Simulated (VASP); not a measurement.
Crystal: TaAlO4.

```
Ta Al O
1.0
     6.07500   -1.86500    0.00000
     6.07500    1.86500    0.00000
    -1.94857    0.00000    6.18009
Ta Al O
2 2 8
Direct
  0.19600 0.19600 0.28800
  0.80400 0.80400 0.71200
  0.10000 0.10000 0.70800
  0.90000 0.90000 0.29200
  0.12900 0.12900 0.00500
  0.94400 0.94400 0.62800
  0.63300 0.63300 0.69500
  0.87100 0.87100 0.99500
  0.05600 0.05600 0.37200
  0.36700 0.36700 0.30500
  0.26100 0.26100 0.65100
  0.73900 0.73900 0.34900
```

The cell was built by a generator and needn't be a form met in nature.

* Program: VASP 6.6.1
* Task: relaxation of cell and atoms
* Functional: PBE
* Potentials or basis: VASP PAW PBE potentials, release 64 (Ta_pv, Al, O)
* Cutoff: 520 eV
* k mesh: 4 × 4 × 3
* Occupations: gaussian, width 0.15 eV
* Spin: no spin polarisation

At the start: pressure 11.2 GPa; volume 11.67 Å³/atom.

**Question.** Where does the relaxation end?

**Answer.** Over 24 steps the energy falls by 79.5 meV/atom and the volume is 12.13 Å³/atom (+4.0 %); space group C2/m (No. 12, to 0.05 Å).

The path:
| step | energy change (eV) | largest force (eV/Å) | pressure (GPa) | volume (Å³) |
| --- | --- | --- | --- | --- |
| 1 | 0.0000 | 2.1253 | 11.20 | 140.04 |
| 2 | 0.2448 | 4.3244 | -13.32 | 157.16 |
| 3 | -0.4974 | 2.3322 | -1.63 | 147.34 |
| 4 | -0.4454 | 3.7859 | -1.38 | 149.60 |
| 5 | -0.6333 | 1.0940 | -1.98 | 148.40 |
| 6 | -0.8219 | 0.5109 | -0.45 | 146.98 |
| 7 | -0.8289 | 0.5931 | -0.18 | 146.72 |
| 8 | -0.8918 | 0.5447 | -0.07 | 145.99 |
| 9 | -0.8928 | 0.6481 | -0.09 | 145.91 |
| 10 | -0.8917 | 1.2559 | 1.00 | 145.24 |
| 11 | -0.9123 | 0.4443 | 0.37 | 145.57 |
| 12 | -0.9258 | 0.3508 | -0.33 | 145.69 |
| 13 | -0.9266 | 0.2727 | -0.18 | 145.67 |
| 14 | -0.9397 | 0.1591 | 0.25 | 145.51 |
| 15 | -0.9402 | 0.1756 | 0.39 | 145.48 |
| 16 | -0.9451 | 0.1699 | -0.17 | 145.89 |
| 17 | -0.9452 | 0.1938 | -0.14 | 145.94 |
| 18 | -0.9483 | 0.1375 | -0.73 | 146.09 |
| 19 | -0.9483 | 0.1614 | -0.69 | 146.10 |
| 20 | -0.9516 | 0.1313 | -0.21 | 145.81 |
| 21 | -0.9525 | 0.1478 | 0.34 | 145.48 |
| 22 | -0.9526 | 0.1658 | 0.16 | 145.56 |
| 23 | -0.9534 | 0.1058 | 0.28 | 145.61 |
| 24 | -0.9534 | 0.0678 | 0.19 | 145.60 |

Final structure:
```
CELL_PARAMETERS angstrom
6.00147 -1.90407 0.03961
6.00147 1.90407 0.03961
-1.88553 0.00000 6.35821
ATOMIC_POSITIONS crystal
Ta 0.19211 0.19211 0.25709
Ta 0.80789 0.80789 0.74291
Al 0.09781 0.09781 0.68507
Al 0.90219 0.90219 0.31493
O 0.12904 0.12904 0.97675
O 0.93720 0.93720 0.62097
O 0.63565 0.63565 0.69587
O 0.87096 0.87096 0.02325
O 0.06280 0.06280 0.37903
O 0.36435 0.36435 0.30413
O 0.26683 0.26683 0.66903
O 0.73317 0.73317 0.33097
```

Caveat: the k mesh is coarse (spacing up to 0.44 Å⁻¹), so the values aren't converged.

The PBE cell relaxation behind this (12 atoms in its input) took 6.5 min of wall time on 2 MPI ranks of Intel Xeon Platinum 8375C (Ice Lake). Launch command: `mpirun -np 2 vasp_std > vasp.out`. The host was shared with other jobs.
